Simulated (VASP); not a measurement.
## TlBr in VASP 6.6.1, relaxation

INCAR

```
LREAL = .FALSE.
ISIF = 3
NSW = 40
IBRION = 2
NBANDS = 17
LCHARG = .FALSE.
GGA = AM
EDIFFG = -5E-3
EDIFF = 0.0001
ENCUT = 600
ISMEAR = -1
SIGMA = 0.02
PREC = Accurate
LWAVE = .FALSE.
NELM = 120
LASPH = .TRUE.
```

KPOINTS

```
KPOINTS created by Atomic Simulation Environment
0
Gamma
8 8 8
0 0 0
```

POSCAR

```
Tl Br
 1.0000000000000000
     0.0000000000000000    2.9206995417999999    2.9206995417999999
     2.9206995417999999    0.0000000000000000    2.9206995417999999
     2.9206995417999999    2.9206995417999999    0.0000000000000000
 Tl  Br
   1   1
Cartesian
  0.0000000000000000  0.0000000000000000  0.0000000000000000
  1.4603497709000000  1.4603497709000000  1.4603497709000000
```

The recommended PBE PAW datasets give the neutral cell 20 valence electrons.

Command

```
mpirun -np 1 vasp_std
```

OSZICAR

```
N       E                     dE             d eps       ncg     rms          rms(c)
DAV:   1     0.121135299197E+03    0.12114E+03   -0.11014E+04  1010   0.119E+03
DAV:   2     0.209778363597E+01   -0.11904E+03   -0.11558E+03  1246   0.261E+02
DAV:   3    -0.189377442258E+01   -0.39916E+01   -0.39841E+01  1109   0.430E+01
DAV:   4    -0.192098814520E+01   -0.27214E-01   -0.27211E-01  1284   0.395E+00
DAV:   5    -0.192130868109E+01   -0.32054E-03   -0.32053E-03  1202   0.401E-01    0.227E+01
DAV:   6    -0.183086428220E+01    0.90444E-01   -0.13998E-01  1068   0.238E+00    0.134E+01
DAV:   7    -0.182734053379E+01    0.35237E-02   -0.11144E-01  1123   0.185E+00    0.635E-01
DAV:   8    -0.182472809063E+01    0.26124E-02   -0.18235E-02  1043   0.925E-01    0.193E-01
DAV:   9    -0.182516322389E+01   -0.43513E-03   -0.13952E-03  1140   0.262E-01    0.943E-02
DAV:  10    -0.182519695695E+01   -0.33733E-04   -0.50336E-05   837   0.428E-02
...
DAV:  39    -0.261580865245E+10    0.14452E+09   -0.14102E+09  1527   0.119E+08    0.300E+02
DAV:  40    -0.293049463616E+10   -0.31469E+09   -0.26665E+09  1461   0.207E+08    0.291E+02
DAV:  41    -0.255947543702E+10    0.37102E+09   -0.18761E+09  1607   0.185E+08    0.297E+02
DAV:  42    -0.327852781535E+10   -0.71905E+09   -0.18977E+09  1020   0.250E+08    0.288E+02
DAV:  43    -0.307032904610E+10    0.20820E+09   -0.96148E+08  1518   0.181E+08    0.292E+02
DAV:  44    -0.343500929869E+10   -0.36468E+09   -0.11007E+09   986   0.157E+08    0.285E+02
DAV:  45    -0.520071847495E+10   -0.17657E+10   -0.13419E+10  1660   0.170E+08    0.284E+02
DAV:  46    -0.425690152328E+10    0.94382E+09   -0.58783E+08  1468   0.142E+08    0.277E+02
DAV:  47    -0.145219316718E+11   -0.10265E+11   -0.16910E+10  1884   0.753E+08    0.265E+02
DAV:  48    -0.128223975768E+11    0.16995E+10   -0.32883E+09  1444   0.507E+08    0.270E+02
```

Standard output (part)

```
...
  0.243971514387997
 WARNING: Sub-Space-Matrix is not hermitian in DAV           32
  0.644187273847295
 WARNING: Sub-Space-Matrix is not hermitian in DAV           34
  0.619098806961050
 WARNING: Sub-Space-Matrix is not hermitian in DAV           35
  0.349240835856300
 WARNING: Sub-Space-Matrix is not hermitian in DAV           36
  0.246713658744880
 WARNING: Sub-Space-Matrix is not hermitian in DAV           40
  0.379716219069532
 WARNING: Sub-Space-Matrix is not hermitian in DAV           20
  -17.0748239239147
 WARNING: Sub-Space-Matrix is not hermitian in DAV           14
   349.057761510513
 WARNING: Sub-Space-Matrix is not hermitian in DAV           18
   32.3285955312912
 WARNING: Sub-Space-Matrix is not hermitian in DAV           20
   24.2838595032543
 WARNING: Sub-Space-Matrix is not hermitian in DAV           22
   125.478210676561
 WARNING: Sub-Space-Matrix is not hermitian in DAV           25
   9.84724263218460
 WARNING: Sub-Space-Matrix is not hermitian in DAV           26
   25.5863025330059
 WARNING: Sub-Space-Matrix is not hermitian in DAV           27
   11.8204568558721
 WARNING: Sub-Space-Matrix is not hermitian in DAV           28
   24.0184960323886
 WARNING: Sub-Space-Matrix is not hermitian in DAV           29
   37.6657791394302
 WARNING: Sub-Space-Matrix is not hermitian in DAV           30
   47.4151176087492
 WARNING: Sub-Space-Matrix is not hermitian in DAV           31
  -6.99613684769631
 WARNING: Sub-Space-Matrix is not hermitian in DAV           32
   7.03566127677201
 WARNING: Sub-Space-Matrix is not hermitian in DAV            3
   35.5458607505370
 WARNING: Sub-Space-Matrix is not hermitian in DAV            4
   20.3135215164340
 WARNING: Sub-Space-Matrix is not hermitian in DAV            5
   19.1547660085382
 WARNING: Sub-Space-Matrix is not hermitian in DAV           39
 -0.813660494058805
 WARNING: Sub-Space-Matrix is not hermitian in DAV           40
  0.7295142546
```

VASP stopped with an error.

The run took about 84 s on one core of a shared host (Intel Xeon 6975P-C) and held 0.22 GiB at most.
